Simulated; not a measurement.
Ga2AsP, ordered on the zincblende lattice (R3m) with 4 atoms a cell, relaxed with r2SCAN, was run under altered settings. All numbers are computed, without spin polarisation but where a row says otherwise.

```xyz
4
Lattice="1.9649 1.1345 6.4200 -1.9649 1.1345 6.4200 0.0000 -2.2689 6.4200" Properties=species:S:1:pos:R:3 pbc="T T T"
P     0.0000    0.0000   -0.0010
As    0.0000    0.0000    9.6323
Ga    0.0000    0.0000   12.0834
Ga    0.0000    0.0000    2.3601
```

The base run's other keys:
```yaml
kpoints:
  mp_grid: { grid: [4, 4, 4] }
hamiltonian:
  xc: hse06
scf:
  occupations: { method: fixed }
  n_extra_bands: 5
```

It takes 18 iterations with 1701 plane waves at 420 eV and 13 k points, and leaves a mean stress of +0.81 GPa. The gap over this mesh is 1.893 eV. It ran on 4 threads of Arm Neoverse N1, on a shared host.

Outcomes, with energy and stress as changes against the base:
```
                                  setting    outcome  ΔF (meV/atom)  Δ mean stress (GPa)  gap on the mesh (eV)  iterations  wall time
PBE hybrid, exx coeff 0.35, omega 0.3 1/Å  converged              –                 -0.3                 2.013          21       48 s
 PBE hybrid, exx coeff 0.1, omega 0.1 1/Å  converged              –                 +1.1                 1.454          16       40 s
                       basis.ecutwfc: 500  converged           -1.9                  0.0                 1.894          17       53 s
```
A dash marks a value that wasn't obtained or can't be compared. Stress is positive in compression. The base took 42 s.

- PBE hybrid, exx coeff 0.35, omega 0.3 1/Å. That is 35 % exact exchange, screened with ω = 0.3 1/Å, against HSE06's 25 % screened at 0.208 1/Å. The mean stress moves by -0.3 GPa and the gap on the mesh by +0.119 eV (to 2.013). Totals of different functionals aren't comparable.
- PBE hybrid, exx coeff 0.1, omega 0.1 1/Å. That is 10 % exact exchange, screened with ω = 0.1 1/Å, against HSE06's 25 % screened at 0.208 1/Å. The mean stress moves by +1.1 GPa and the gap on the mesh by -0.439 eV (to 1.454). Totals of different functionals aren't comparable. The program warns that on this mesh the truncation of the exchange isn't bounded, so part of the change can be an error of the mesh.
- basis.ecutwfc: 500. 2135 plane waves in place of 1701. The free energy moves by -1.9 meV an atom, the mean stress by 0.0 GPa and the gap on the mesh by +0.001 eV (to 1.894). The base cutoff was converged to that degree.

The runs are scalar-relativistic, without spin-orbit coupling.

The stress of a hybrid is loosely converged in these runs.
